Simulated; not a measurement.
All numbers below come from DFT PBE, scalar-relativistic, plane waves, PAW. Cutoff 420 eV, Γ-centred meshes of about 0.25 Å⁻¹ or finer for metals and 0.3 Å⁻¹ for insulators (2π included), Gaussian smearing. No spin polarisation.

Temperature and zero-point effects are left out.

Two relaxed structures of Ti3Te3Mo2:

A. Space group P-6m2 (No. 187), hexagonal, a = 7.349 Å, c = 3.523 Å. Around Ti lie 2 Mo at 2.60 Å and 4 Te at 2.84 Å; Te has 2 Mo at 2.77 Å and 4 Ti at 2.84 Å; Mo on its first site is surrounded by 6 Te at 2.77 Å; Mo on its second site has 6 Ti at 2.60 Å.

B. Space group Pmmm (No. 47), orthorhombic, a = 4.594 Å, b = 4.700 Å, c = 6.819 Å. Ti on a site of symmetry mm2 is surrounded by 6 Te at 2.79–2.93 Å, 2 Ti at 2.97 Å, 1 Ti at 3.18 Å, 4 Mo at 3.29 Å and 1 Ti at 3.63 Å; Ti on a site of symmetry mmm has 4 Mo at 2.82 Å, 4 Ti at 2.97 Å and 6 Te at 3.29–3.41 Å; Te on its first site has 4 Ti at 2.84 Å, 4 Mo at 2.90 Å, 4 Te at 3.29 Å and 2 Ti at 3.41 Å; around Te on its second site lie 4 Mo at 2.86 Å, 4 Ti at 2.93 Å, 4 Ti at 3.29 Å and 2 Te at 3.41 Å; around Mo lie 2 Ti at 2.82 Å, 6 Te at 2.86–2.94 Å, 1 Mo at 3.27 Å, 4 Ti at 3.29 Å and 1 Mo at 3.55 Å; 1 more site not described.

**Question.** Which would you expect to be lower, and how large is the difference?

**Answer.** B is lower, by 13 meV/atom. A has space group P-6m2 (No. 187), 20.6 Å³/atom and no gap on its mesh; B has space group Pmmm (No. 47), 18.4 Å³/atom and no gap. Counting Te atoms around Mo and Ti (those within 1.25 times the shortest such distance or 1.15 times the sum of covalent radii, 1.27 where that leaves under three; the shortest distance is added where it exceeds 1.18 times the sum of covalent radii; a slash parts the counts of unlike sites), A has Ti 4, Mo 6/6 from 3.7 Å and B has Ti 6, Mo 6. The denser one is the lower, and pressure would at first widen the difference. Even the lower one lies +0.04 eV/atom against the reference forms of the elements (uncorrected), so neither is stable at this level. Both come from trial cells of a structure search, whose lowest cell (P-62m, 20.9 Å³/atom) lies 110 meV/atom below the lower of the two.

The k mesh leaves some 4 meV/atom of noise in the energy of each metallic cell. Spin–orbit coupling, which can matter for Te, is left out. Trial moments fell under 0.15 μB along the way in P-6m2 and Pmmm; another start might hold them. Cells relaxed within their symmetry can be saddle points. Some types were kept out of the candidates beforehand, so the set may lack a known form.

Wall-clock times with 8 atoms in the input, where recorded: PBE single point (2 runs), 56 to 82 s each; PBE cell relaxation (3 runs), 3.2 to 5.9 min each. They ran on one thread of Intel Xeon Platinum 8259CL (Skylake/Cascade Lake). Launch command: `dft run input.yaml --threads 1 --pin off --max-ram 2560MiB --backend cpu --events-out ev --progress --plain --runs-dir out`. Each time covers all that its run computed. The hosts were shared with other jobs. The program was a development build.
